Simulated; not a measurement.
## Cr, diamond: geometry optimisation

Level of theory: DFT, PBEsol, plane waves (420 eV) with PAW, scalar-relativistic. The PAW files were generated under PBE, with cores re-solved for the functional.

k-point mesh 11×11×11, Fermi-Dirac smearing 0.05 eV, starting moments 1.50 ×2 μB. Cell and atoms relax.

Starting structure:

```
Cr
1.0
     0.00000    2.52977    2.52977
     2.52977    0.00000    2.52977
     2.52977    2.52977    0.00000
Cr
2
Cartesian
  0.6324 0.6324 0.6324
  4.4271 4.4271 4.4271
```

Q: What cell does the relaxation end in?

A: Fd-3m with a = 5.008 Å; 15.70 Å³ per atom against 16.19 at the start (-3.0 %).

Q: How much energy does the relaxation gain?

A: 5.1 meV per atom.

Path of the relaxation (the plane waves are chosen anew near the end, which can shift the energy a little):

```tsv
step	E − E(final) (meV/atom)	V (Å³/atom)	P (GPa)	max force (eV/Å)
0	5.08	16.190	-3.26	0.000
1	1.11	15.934	-1.60	0.000
2	-0.11	15.695	0.06	0.000
3	-0.11	15.704	0.00	0.000
4	0.00	15.704	0.00	0.000
```

Q: Which magnetic state does it end in?

A: non-magnetic.

Timing: the PBEsol relaxation behind this (2 atoms in its input) took 9.1 s on 2 threads (processor not recorded). The program was a development build.
